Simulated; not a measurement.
All numbers below come from DFT PBE, scalar-relativistic, plane waves, PAW. All cells share a 420 eV cutoff and Γ-centred k meshes spaced about 0.3 Å⁻¹ or finer (0.25 for metals, 2π included). No spin polarisation in the final relaxations.

Temperature and zero-point effects are left out. All come from trial cells, and lower structures may exist.

Task: Which of these relaxed structures of Ge4S is the lowest in energy?
A.

```cif
data_structure
_symmetry_space_group_name_H-M 'R-3m:H'
_symmetry_Int_Tables_number 166
_cell_length_a 4.1538
_cell_length_b 4.1538
_cell_length_c 25.6917
_cell_angle_alpha 90.000
_cell_angle_beta 90.000
_cell_angle_gamma 120.000
_cell_volume 383.89
loop_
_atom_site_label
_atom_site_type_symbol
_atom_site_symmetry_multiplicity
_atom_site_Wyckoff_symbol
_atom_site_fract_x
_atom_site_fract_y
_atom_site_fract_z
_atom_site_occupancy
Ge1 Ge 6 c 0.00000 0.00000 0.91304 1
Ge2 Ge 6 c 0.66667 0.33333 0.78470 1
S1 S 3 a 0.00000 0.00000 0.00000 1
```

B.

```cif
data_structure
_symmetry_space_group_name_H-M 'P-6m2'
_symmetry_Int_Tables_number 187
_cell_length_a 4.1450
_cell_length_b 4.1450
_cell_length_c 8.5619
_cell_angle_alpha 90.000
_cell_angle_beta 90.000
_cell_angle_gamma 120.000
_cell_volume 127.39
loop_
_atom_site_label
_atom_site_type_symbol
_atom_site_symmetry_multiplicity
_atom_site_Wyckoff_symbol
_atom_site_fract_x
_atom_site_fract_y
_atom_site_fract_z
_atom_site_occupancy
Ge1 Ge 2 g 0.00000 0.00000 0.73933 1
Ge2 Ge 2 h 0.33333 0.66667 0.35260 1
S1 S 1 a 0.00000 0.00000 0.00000 1
```

C.

```cif
data_structure
_symmetry_space_group_name_H-M 'Pmma'
_symmetry_Int_Tables_number 51
_cell_length_a 3.8496
_cell_length_b 4.1068
_cell_length_c 16.0722
_cell_angle_alpha 90.000
_cell_angle_beta 90.000
_cell_angle_gamma 90.000
_cell_volume 254.09
loop_
_atom_site_label
_atom_site_type_symbol
_atom_site_symmetry_multiplicity
_atom_site_Wyckoff_symbol
_atom_site_fract_x
_atom_site_fract_y
_atom_site_fract_z
_atom_site_occupancy
Ge1 Ge 2 e 0.25000 0.00000 0.68310 1
Ge2 Ge 2 f 0.25000 0.50000 0.77112 1
Ge3 Ge 2 e 0.75000 0.00000 0.95332 1
Ge4 Ge 2 f 0.75000 0.50000 0.86436 1
S1 S 2 e 0.75000 0.00000 0.60019 1
```

Result: C. It has space group Pmma (No. 51); the next, A, with space group R-3m (No. 166), lies 133 meV/atom higher. Counting Ge atoms around S (those within 1.25 times the shortest such distance or 1.15 times the sum of covalent radii, 1.27 where that leaves under three), the lowest and the next both have S 2. The lowest and the next both hold Ge–Ge nets.

No dispersion correction is applied, so the spacing and binding between layers, chains or molecules are poorly described (Pmma), and this can change margins and order among such cells. With atoms moved at random, Pmma came back. Without a clear test, and held by symmetry: R-3m and P-6m2.

Some candidate types were left out of the draw beforehand, so a known form may be missing.

Time and hardware: 6 of the runs behind this (PBE cell relaxation; inputs of 5 to 10 atoms) took 11 s to 3.5 min of wall time each (median 60 s), on one thread of Intel Xeon 6975P-C (Granite Rapids). Launch command: `dft run input.yaml --threads 1 --pin off --max-ram 2560MiB --backend cpu --events-out ev --progress --plain --runs-dir out`. The hosts were shared, and the program was a development build.
